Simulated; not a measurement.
## What DFT gives for PbClF

```xyz
6
Lattice="4.1246 0.0000 0.0000 0.0000 4.1246 0.0000 0.0000 0.0000 7.4894" Properties=species:S:1:pos:R:3 pbc="T T T"
Pb    0.0000    2.0623    1.4604
Pb    2.0623    0.0000    6.0290
F     0.0000    0.0000    0.0000
F     2.0623    2.0623    0.0000
Cl    0.0000    2.0623    4.8681
Cl    2.0623    0.0000    2.6213
```

Method: r2SCAN, no spin polarisation; PAW, plane waves to 500 eV, 6×6×4 Γ-centred mesh, fermi-dirac occupations (width 0.1 eV), atoms fixed.

Q: What do density and ELF say about some of the short contacts?

A: Pb–F at 2.53 Å: least valence density 0.24 e/Å³ and ELF 0.10 there, a closed-shell (ionic or weak) contact. F–F at 2.92 Å: least valence density 0.07 e/Å³ and ELF 0.02 there, a closed-shell (ionic or weak) contact. Cl–Pb at 3.14 Å: least valence density 0.14 e/Å³ and ELF 0.12 there, a closed-shell (ionic or weak) contact. Both are smooth PAW fields, read partly inside the augmentation spheres.

Q: Which element gives electrons and which takes them?

A: Bader charges in e: Pb +1.52, Cl -0.72, F -0.80. In the mean Pb gives up most and F takes most.

Q: Is it stable against the elements?

A: -2.03 eV an atom against the elements' usual phases (free molecules for gases, crystals otherwise, with no correction for O₂ or N₂), so it is bound against them; other compounds may still compete. Relaxing would lower it.

Q: What is the band gap?

A: The gap is 3.74 eV, direct at the points sampled.

Q: Which atom feels the largest force, and which way?

A: The largest is on Pb1 (and as large on other atoms): 0.38 eV/Å, components (0.00, 0.00, 0.38). It makes 125° with the line to a nearest neighbour, F3 at 2.53 Å.

Q: Which orbitals make up the band edges?

A: Within 0.7 eV of the edges, the states project mainly on Cl p (80 %) below the gap and on Pb p (83 %) above it.

Q: Is the cell too large or too small?

A: The pressure is -1.3 GPa (compression positive), so with the atoms held at these fractions the cell would first shrink.

Origin: a known structure type with other elements, at an estimated volume, so it need not be a known compound. Caveats: no spin-orbit coupling, which can shift this gap by tenths of an eV.

Run time: the run behind this (6 atoms in its input) took 37 s (wall time) on one thread (processor not recorded). Command: `dft run input.yaml --threads 1 --pin off --max-ram 2560MiB --backend cpu --events-out ev --progress --plain --runs-dir out`. The program was a development build.
